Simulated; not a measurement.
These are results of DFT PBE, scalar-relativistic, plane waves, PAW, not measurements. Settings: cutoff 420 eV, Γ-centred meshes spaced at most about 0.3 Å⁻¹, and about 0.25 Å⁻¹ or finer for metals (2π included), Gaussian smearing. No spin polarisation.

Temperature and zero-point effects are left out.

Compare these two cells of Sc2AlN2, each relaxed at this level.

A.

```cif
data_structure
_symmetry_space_group_name_H-M 'P3m1'
_symmetry_Int_Tables_number 156
_cell_length_a 3.1156
_cell_length_b 3.1156
_cell_length_c 7.5787
_cell_angle_alpha 90.000
_cell_angle_beta 90.000
_cell_angle_gamma 120.000
_cell_volume 63.71
loop_
_atom_site_label
_atom_site_type_symbol
_atom_site_symmetry_multiplicity
_atom_site_Wyckoff_symbol
_atom_site_fract_x
_atom_site_fract_y
_atom_site_fract_z
_atom_site_occupancy
Sc1 Sc 1 b 0.33333 0.66667 0.61872 1
Sc2 Sc 1 a 0.00000 0.00000 0.95042 1
Al1 Al 1 b 0.33333 0.66667 0.27358 1
N1 N 1 a 0.00000 0.00000 0.40666 1
N2 N 1 c 0.66667 0.33333 0.78314 1
```

B.

```cif
data_structure
_symmetry_space_group_name_H-M 'P3m1'
_symmetry_Int_Tables_number 156
_cell_length_a 3.1288
_cell_length_b 3.1288
_cell_length_c 7.4299
_cell_angle_alpha 90.000
_cell_angle_beta 90.000
_cell_angle_gamma 120.000
_cell_volume 62.99
loop_
_atom_site_label
_atom_site_type_symbol
_atom_site_symmetry_multiplicity
_atom_site_Wyckoff_symbol
_atom_site_fract_x
_atom_site_fract_y
_atom_site_fract_z
_atom_site_occupancy
Sc1 Sc 1 a 0.00000 0.00000 0.99581 1
Sc2 Sc 1 c 0.66667 0.33333 0.65640 1
Al1 Al 1 b 0.33333 0.66667 0.32319 1
N1 N 1 c 0.66667 0.33333 0.19704 1
N2 N 1 b 0.33333 0.66667 0.82756 1
```

Question: Which would you expect to be lower, and how large is the difference?

Answer: B is lower, by 86 meV/atom. A has space group P3m1 (No. 156), 12.7 Å³/atom and no gap on its mesh; B has space group P3m1 (No. 156), 12.6 Å³/atom and no gap. Counting N atoms around Al and Sc (those within 1.25 times the shortest such distance or 1.15 times the sum of covalent radii; a plus sign parts nearer from farther groups; a slash parts the counts of unlike sites), A has Sc 3/3+3, Al 3 and B has Sc 3/6, Al 3. Both come from invented guesses. The lowest form computed isn't among them: it has space group I4/mmm (No. 139), 12.5 Å³/atom and lies 43 meV/atom below the best shown.

A magnetic state wasn't ruled out in cells without spin, among them P3m1 at 12.7 Å³/atom, P3m1 at 12.6 Å³/atom. Cells relaxed within their symmetry can be saddle points. Some structure types and database cells were kept out of the candidates from the start, so a known form may be missing.

B is favoured by 86 meV/atom even though the two cells have the same N counts around the metals, so the preference must come from how the layers are stacked. Both contain the sequence Al–N–Sc–N–Sc, with Al facing Sc directly where the sequence repeats. In A, Al and Sc1 lie in the same column on either side of N1, giving that nitride a trigonal-prismatic environment; in B they are staggered and it is octahedral. Eclipsing brings the cations close together with little anion screening between them, which probably accounts for much of A's penalty and its longer c axis. The stacking around Sc2 also changes, so the energy can't be assigned to N1 alone.

The absence of a gap fits the electron count: trivalent Sc and Al supply more electrons than two nitrides can take up, leaving some for metal-metal states, probably of Sc d and Al s,p character. B is only the better of this pair, since the I4/mmm form lies lower, and separation into ScN and Al remains untested.
